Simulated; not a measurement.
Computed with DFT PBE, scalar-relativistic, plane waves, PAW, and for the lanthanide a 4f-in-core norm-conserving potential. All cells share a 630 eV cutoff and Γ-centred k meshes spaced about 0.3 Å⁻¹ or finer (0.25 for metals, 2π included). No spin polarisation.

Temperature and zero-point effects are left out.

Two forms of DyBe were relaxed alike.

A. Space group P6_3/mmc (No. 194), hexagonal, a = 4.768 Å, c = 4.029 Å. Dy has 6 Be at 2.93 Å, 6 Dy at 3.41 Å and 2 Dy at 4.03 Å; around Be lie 2 Be at 2.01 Å and 6 Dy at 2.93 Å.

B. Space group Pm-3m (No. 221), cubic, a = 3.398 Å. Dy is surrounded by 8 Be at 2.94 Å and 6 Dy at 3.40 Å; around Be lie 8 Dy at 2.94 Å and 6 Be at 3.40 Å.

Question: Which form is favoured at zero pressure, and by what margin per atom?

Answer: A is lower, by 47 meV/atom. A has space group P6_3/mmc (No. 194), 19.8 Å³/atom and no gap on its mesh; B has the caesium chloride type, space group Pm-3m (No. 221), 19.6 Å³/atom and no gap. Counting all near atoms (those within 1.25 times the shortest distance at each site; a plus sign parts nearer from farther groups), A has Dy 6+6, Be 2 and B has Dy 8+6, Be 8+6. Even the lower one lies +0.07 eV/atom against the reference forms of the elements (uncorrected), so neither is stable at this level. Both come from trial cells of a structure search, whose lowest cell (P6_3/mmc, 19.4 Å³/atom) lies 50 meV/atom below the lower of the two.

With atoms moved at random, B came back. A had no clear such test and can be a saddle point. Some candidate types were left out of the draw beforehand, so a known form may be missing.

The lanthanide is trivalent by construction, without f bands, f moments or other valences.

Cost: 3 of the runs behind this (PBE cell relaxation; inputs of 2 to 4 atoms) took 22 s to 4.6 min of wall time each, on one thread of Intel Xeon Platinum 8375C (Ice Lake). Launch command: `dft run input.yaml --threads 1 --pin off --max-ram 2816MiB --backend cpu --events-out ev --progress --plain --runs-dir out`. The hosts were shared with other jobs. The program was a development build.
